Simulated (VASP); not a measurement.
**TlGa under changes of volume**

One of the cells (28.231 Å³/atom); the others are scaled copies at fixed shape and fractional positions:

```
Tl Ga
1.0
     0.00000    3.04492    3.04492
     3.04492    0.00000    3.04492
     3.04492    3.04492    0.00000
Tl Ga
1 1
Direct
  0.00000 0.00000 0.00000
  0.50000 0.50000 0.50000
```

The cell was built by a generator and needn't be a form met in nature.

| Item | Value |
| --- | --- |
| Program | VASP 6.6.1 |
| Functional | r2SCAN |
| Potentials or basis | VASP PAW PBE potentials, release 64 (Tl_d, Ga_d) |
| Cutoff | 520 eV |
| k mesh | 8 × 8 × 8 |
| Occupations | fermi-dirac, width 0.05 eV |
| Spin | no spin polarisation |

```tsv
volume (Å³/atom)	energy over the lowest point (meV/atom)	pressure (GPa)
26.017	0.00	-0.7
26.570	?	?
27.124	9.56	-1.9
28.231	26.78	-3.0
28.785	37.65	-3.3
29.338	49.76	-3.7
```

Problem. What does the run at 26.570 Å³/atom give?

Solution. Energy over the lowest point 3.70 meV/atom; pressure -1.4 GPa.

Worked out: A Birch-Murnaghan fit of order 3 (a polynomial in V^(-2/3)) to the other rows has its minimum at 25.50 Å³/atom, just outside them, with B0 = V·E''(V) = 38 GPa and B' = 5.3. It gives 3.68 meV/atom at 26.570 Å³/atom, against the run's 3.70, and -dE/dV = -1.4 GPa, against -1.4.

Energies are extrapolated to zero smearing.

Caveats: the PAW data sets were made with another functional, which shifts forces and pressure a little.

Time and hardware: 6 timed runs behind this (r2SCAN equation of state; inputs of 2 atoms) took 62 to 74 s of wall time each (median 66 s), on one MPI rank of Intel Xeon Platinum 8375C (Ice Lake). Launch command: `mpirun -np 1 vasp_std > vasp.out`. The hosts were shared with other jobs, which can slow a run.
